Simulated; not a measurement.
Consider a crystal of NaAl5O2 in space group P-3m1 (No. 164), with Na on 2d; Al on 2d, 1a, 2c, 2d, 1b and 2d; O on 2c and 2d. The guess for NaAl5O2 was proposed by analogy with related compounds.

Method: DFT PBE, scalar-relativistic, plane waves, PAW. Cutoff 420 eV, Γ-centred mesh, Gaussian smearing, no spin polarisation.

Energies over the elements count from the elements' standard structures at the same level (O₂ as a molecule), with no fitted energy shifts.

Problem. Which cell and coordinates does it relax to?

Solution.

Space group P-3m1 (No. 164). a = 2.898 Å, b = 2.898 Å, c = 29.130 Å, α = 90.00°, β = 90.00°, γ = 120.00°
```json
{"atom": "Na", "site": "2d", "symmetry": "3m.", "x": "0.6667", "y": "0.3333", "z": "0.0920"}
{"atom": "Al", "site": "2d", "symmetry": "3m.", "x": "0.3333", "y": "0.6667", "z": "0.1860"}
{"atom": "Al", "site": "1a", "symmetry": "-3m.", "x": "0.0000", "y": "0.0000", "z": "0.0000"}
{"atom": "Al", "site": "2c", "symmetry": "3m.", "x": "0.0000", "y": "0.0000", "z": "0.2643"}
{"atom": "Al", "site": "2d", "symmetry": "3m.", "x": "0.6667", "y": "0.3333", "z": "0.5786"}
{"atom": "Al", "site": "1b", "symmetry": "-3m.", "x": "0.0000", "y": "0.0000", "z": "0.5000"}
{"atom": "Al", "site": "2d", "symmetry": "3m.", "x": "0.6667", "y": "0.3333", "z": "0.3421"}
{"atom": "O", "site": "2c", "symmetry": "3m.", "x": "0.0000", "y": "0.0000", "z": "0.1497"}
{"atom": "O", "site": "2d", "symmetry": "3m.", "x": "0.3333", "y": "0.6667", "z": "0.0347"}
```

Na has 6 O at 2.36–2.37 Å and 6 Na at 2.90 Å; Al on a site of symmetry 3m has 3 O at 1.98 Å and 9 Al at 2.83–2.90 Å; around Al on a site of symmetry -3m lie 6 O at 1.96 Å; O on its first site is surrounded by 3 Al at 1.98 Å, 3 Na at 2.37 Å, 6 O at 2.90 Å, 1 Al at 3.34 Å and 3 Al at 3.51 Å; 5 more sites not described. Another local minimum with the same sites may exist.

Problem. And its energy and gap?

Solution. The energy over the elements is −1.15 eV/atom and the gap on the 12×12×1 mesh of the 16-atom cell is 0 eV (a metal).

The last run used Gaussian smearing of 0.10 eV. A later test with randomly moved atoms led to a structure 24 meV/atom lower, so this end is a saddle point or a shallow minimum. Another cell of the same search, in R-3m, lies 24 meV/atom lower, so this cell isn't the stable form at this level.

Wall times with 16 atoms in the input, where recorded: PBE single point (2 runs), 9.5 to 10 s each; PBE cell relaxation (3 runs), 17 to 66 s each. They ran on one thread of Intel Xeon 6975P-C (Granite Rapids). Launch command: `dft run input.yaml --threads 1 --pin off --max-ram 2560MiB --backend cpu --events-out ev --progress --plain --runs-dir out`. This isn't a like-for-like benchmark. The hosts were shared with other jobs. The program was a development build.
